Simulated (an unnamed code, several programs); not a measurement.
Rb2PtCl6 in the vacancy-ordered double perovskite structure, relaxed with r2SCAN in the unnamed code (plane waves, PAW): it is cubic, Fm-3m (No. 225); a = 9.993 Å in the conventional setting, 27.72 Å³ an atom. Rb is surrounded by 12 Cl at 3.54 Å; Pt is surrounded by 6 Cl at 2.34 Å; Cl is surrounded by 1 Pt at 2.34 Å and 4 Rb at 3.54 Å. The cell was then scaled with its shape and fractional coordinates held, which makes it stiffer than a relaxed compression. Spin-unpolarised throughout. Whether this structure exists isn't addressed.

```
V (Å³/atom)  E (meV/atom)
     26.053         15.27
     27.716          0.00
     28.548          3.29
     29.379         12.30
```

(1) Pass a cubic E = c₀ + c₁u + c₂u² + c₃u³, with u = V − 27.924 Å³, through these points.

(2) Where is the minimum, and what bulk modulus follows?

(3) Predict the energy and the pressure at the withheld volume, 26.885 Å³.

Answers

(1) c₀ = 0.22, c₁ = +2.071, c₂ = 4.774, c₃ = -0.3377 (meV and Å³).

(2) dE/du = 0 at u = -0.212, so V₀ = 27.71 Å³. B = V₀ d²E/dV² = 27.71 × (2c₂ + 6c₃u) = 27.71 × 9.977 = 276 meV/Å³, and 1 meV/Å³ is 0.16022 GPa: 44 GPa. A third-order Birch-Murnaghan fit to all five points gives 27.71 Å³ and 44 GPa.

(3) With u = -1.039: E ≈ 3.60 meV and P = −dE/dV ≈ +1.43 GPa. The run gives 3.55 meV and, from its stress, +1.42 GPa.

Cost: 5 of the runs behind this (r2SCAN single point; inputs of 9 atoms) needed 7.9 to 8.7 s of wall time each (median 8.2 s), on 2 threads of Arm Neoverse V1. Launch command: `dft run input.yaml --threads 2 --pin off --max-ram 3686MiB --backend cpu --events-out ev --progress --plain --runs-dir out`. The hosts were shared, so the times are rough. The unnamed code was a development build.
